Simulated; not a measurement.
Start of a relaxation of Sb5Se:

```
Sb Se
1.0
     0.00000    4.53645    4.53645
     4.53645    0.00000    4.53645
     4.53645    4.53645    0.00000
Sb Se
5 1
Direct
  0.25000 0.25000 0.25000
  0.12616 0.62461 0.62461
  0.62461 0.62461 0.62461
  0.62461 0.62461 0.12616
  0.62461 0.12616 0.62461
  0.00000 0.00000 0.00000
```

Level of theory: DFT PBE, scalar-relativistic, plane waves, PAW. Cutoff 420 eV, Gaussian smearing, Γ-centred meshes. Cell and atoms relax first on a coarse mesh and then on a finer one. In between, the cell is made exact in the group found at 0.06 Å. In metals the finer mesh still leaves noise of several meV/atom or more. The steps can't lower the symmetry of their start. No spin polarisation.

A guess keeps its type if space group and coordination stay and the shape of the cell changes little (axis ratios within about 15 %, angles within 6°); the volume may change.

Question: Will the relaxed cell still be of the starting type?

Answer: It keeps its type. The symmetry stays F-43m (No. 216). The volume per atom shrinks by 9.9 %, from 31.1 to 28.1 Å³. The shortest distance goes from 3.20 Å (Sb–Sb) to 3.05 Å (Sb–Sb). Counting neighbours within 15 % of an atom's shortest distance, the start has Sb 6/16, Se 16 and the end Sb 6/16, Se 16.

The last run used an 8×8×8 mesh for its 6-atom cell and Gaussian smearing of 0.10 eV. These runs have no spin–orbit coupling, which can matter for Sb. The cell is a metal run without spin; a magnetic state may lie lower. A structure relaxed within its symmetry needn't be a true minimum. Another cell of Sb5Se relaxed alike, in P-6m2, lies 0.34 eV/atom lower, so this cell isn't the stable form at this level.

In counts of neighbours, a slash parts the counts of unlike sites.

Wall times with 6 atoms in the input, where recorded: PBE single point, 4.5 s; PBE cell relaxation (3 runs), 20 to 82 s each. They ran on one thread of Intel Xeon Platinum 8488C (Sapphire Rapids). Launch command: `dft run input.yaml --threads 1 --pin off --max-ram 2560MiB --backend cpu --events-out ev --progress --plain --runs-dir out`. The times give a sense of scale, and aren't a controlled comparison. The hosts were shared, and the program was a development build.
